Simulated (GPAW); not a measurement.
Crystal: TiO.

```xyz
2
Lattice="3.0094 0.0000 0.0000 -1.5047 2.6062 0.0000 0.0000 0.0000 2.9371" Properties=species:S:1:pos:R:3 pbc="T T T"
Ti    0.0000    0.0000    0.0000
O     1.5047    0.8687    1.4685
```

The cell comes from a database or a generator and needn't be the stable form of this composition.

Base run:

```yaml
Program: GPAW 26.7.0
Functional: SCAN
Potentials_or_basis: GPAW PAW data sets (gpaw-data 1.2.1)
Cutoff: 800 eV
Basis: pw
k_mesh: 10 × 10 × 9
Occupations: fermi-dirac, width 0.05 eV
Spin: no spin polarisation
```

Its results: band gap on the k mesh none (metal or under the smearing width); pressure -30.9 GPa.

**Question.** The run is repeated on the same cell with these changes: functional from SCAN to TPSS. What comes out?

**Answer.** Band gap on the k mesh none (metal or under the smearing width); pressure -29.4 GPa.

Caveats: the pressure on the cell as given is tens of GPa; the PAW data sets were made with another functional, which shifts forces and pressure a little; semilocal functionals often make such compounds metallic where correlation or magnetic order opens a gap, which also shifts bond lengths.

Wall-clock times with 2 atoms in the input: SCAN single point, 68 s; TPSS single point, 87 s. They ran on one thread of Arm Neoverse V1. Each time covers all that its run computed. The hosts were shared, so the times are rough.
